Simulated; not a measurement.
**YbS in the zincblende structure**

Method: r²SCAN, scalar-relativistic; no spin polarisation; PAW, 500 eV, 10×10×10 k-mesh, Gaussian smearing of 0.05 eV; PAW files: the program's generated set soft_2.

```yaml
crystal:
  lattice:
    - [0.00000, 3.09975, 3.09975]
    - [3.09975, 0.00000, 3.09975]
    - [3.09975, 3.09975, 0.00000]
  atoms:
    - { symbol: Yb, position: [0.00000, 0.00000, 0.00000] }
    - { symbol: S, position: [0.25000, 0.25000, 0.25000] }
```

The start was a prototype's sites filled with these elements. The Crystallography Open Database lists the compound in space group Fm-3m (rock salt), so this is a trial structure.

The cell is relaxed to zero pressure at this level.

The cell has space group F-43m (read at 0.01 Å). In it the stress is 0.00, 0.00, 0.00, 0.00, 0.00, 0.00 GPa and the largest force component 0.000 eV/Å. Each change below starts from this cell, without further relaxation. Stress is in GPa, positive in compression, in the order xx, yy, zz, yz, xz, xy; energies are counted from the cell above.

Question: What happens when atom 2 (S) is moved by 0.20 Å along x?

Answer: The energy changes by 112.5 meV per cell, and the force on it along the shift is -1.117 eV/Å (−F/u = 5.58 eV/Å²). Stress: -0.02, 1.10, 1.10, -4.08, 0.00, 0.00. The gap on the mesh goes from 0.42 eV to 0.40 eV.
| atom | Fx (eV/Å) | Fy | Fz |
| --- | --- | --- | --- |
| Yb1 | 1.117 | 0.000 | 0.000 |
| S2 | -1.117 | 0.000 | 0.000 |
In a harmonic crystal the energy would rise by −½F·u = ½ × 5.58 × 0.20² eV = 111.7 meV, which matches.

Question: A single strain component, atoms carried along, gave the stress 0.02, 0.02, 0.02, 0.00, -0.78, 0.00. Which component, and about how large?

Answer: An engineering strain of 2 % in xz; the energy changes by 2.9 meV per cell.

Question: All atoms and the cell are disturbed at random:
```
CELL_PARAMETERS angstrom
0.06289 3.03544 3.09979
3.14590 0.03732 3.12536
3.15934 3.07445 0.02388
ATOMIC_POSITIONS crystal
Yb 0.97525 0.99791 0.01256
S 0.27475 0.25209 0.23744
```
Give the energy change, the stress and the forces.

Answer: 184.5 meV per cell; stress 2.13, 2.24, 1.47, 2.31, -2.95, -5.04 GPa. The gap on the mesh goes from 0.42 eV to 0.38 eV.
| atom | Fx (eV/Å) | Fy | Fz |
| --- | --- | --- | --- |
| Yb1 | -0.751 | 0.827 | 1.327 |
| S2 | 0.751 | -0.827 | -1.327 |

These numbers lack spin–orbit coupling.

Cost: 4 timed runs behind this (r2SCAN single point; inputs of 2 atoms) took 37 to 90 s of wall time each, on 2 threads of Arm Neoverse V1. Launch command: `dft run input.yaml --threads 2 --pin off --max-ram 2662MiB --backend cpu --events-out ev --progress --plain --runs-dir out`. The hosts were shared, so the times are rough. The program was a development build.
